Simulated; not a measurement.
Trial structure of YAgC6N6, not yet relaxed:

```cif
data_structure
_symmetry_space_group_name_H-M 'Fm-3m'
_symmetry_Int_Tables_number 225
_cell_length_a 10.7920
_cell_length_b 10.7920
_cell_length_c 10.7920
_cell_angle_alpha 90.000
_cell_angle_beta 90.000
_cell_angle_gamma 90.000
_cell_volume 1256.91
loop_
_atom_site_label
_atom_site_type_symbol
_atom_site_symmetry_multiplicity
_atom_site_Wyckoff_symbol
_atom_site_fract_x
_atom_site_fract_y
_atom_site_fract_z
_atom_site_occupancy
Y1 Y 4 a 0.00000 0.00000 0.00000 1
Ag1 Ag 4 b 0.50000 0.00000 0.00000 1
C1 C 24 e 0.19514 0.00000 0.00000 1
N1 N 24 e 0.30356 0.00000 0.00000 1
```

Level of theory: DFT PBE, scalar-relativistic, plane waves, PAW. Settings: cutoff 420 eV, Γ-centred mesh 4×4×4 on the computed 14-atom cell, Gaussian smearing of 0.10 eV; collinear spin from starting moments 0.0 1.0 0.0 0.0 0.0 0.0 0.0 0.0 0.0 0.0 0.0 0.0 0.0 0.0 μB.

Energies over the elements count from the elements' standard structures at the same level (N₂ as a molecule), with no fitted energy shifts.

**Question.** How far from equilibrium is it?

**Answer.** The pressure is 14.2 GPa (it wants to expand), the largest force is 5.82 eV/Å, and the energy is +0.97 eV/atom against the elements. The shortest distance is 1.17 Å.

**Question.** Is it a good guess?

**Answer.** A rough one: relaxing gains about 0.41 eV/atom in 11 ionic steps and ends at +0.556 eV/atom on the finer mesh. The symmetry stays Fm-3m (No. 225). The volume per atom grows by 27.1 %, from 22.4 to 28.5 Å³. The shortest distance stays 1.17 Å (C–N). Conventional cell: a = 11.691 Å. Y has 6 C at 2.51 Å; around Ag lie 6 N at 2.17 Å; around C lie 1 N at 1.17 Å and 1 Y at 2.51 Å; N is surrounded by 1 C at 1.17 Å and 1 Ag at 2.17 Å.

The last run used collinear spin, a 6×6×6 mesh for its 14-atom cell and Gaussian smearing of 0.02 eV. The reference form of C is held partly by dispersion forces, which this level lacks. The magnetic state reached may not be the lowest. The relaxation can't lower the symmetry of the start, and the grade says only how near the guess is to its own end. Symmetry constrained the relaxation, so the result can be a saddle point.

Wall times with 14 atoms in the input, where recorded: PBE single point, 33 s; PBE cell relaxation (2 runs), 3.2 to 4.2 min each. They ran on one thread of Arm Neoverse V1. Launch command: `dft run input.yaml --threads 1 --pin off --max-ram 2560MiB --backend cpu --events-out ev --progress --plain --runs-dir out`. The times give a sense of scale, and aren't a controlled comparison. The hosts were shared with other jobs. The program was a development build.
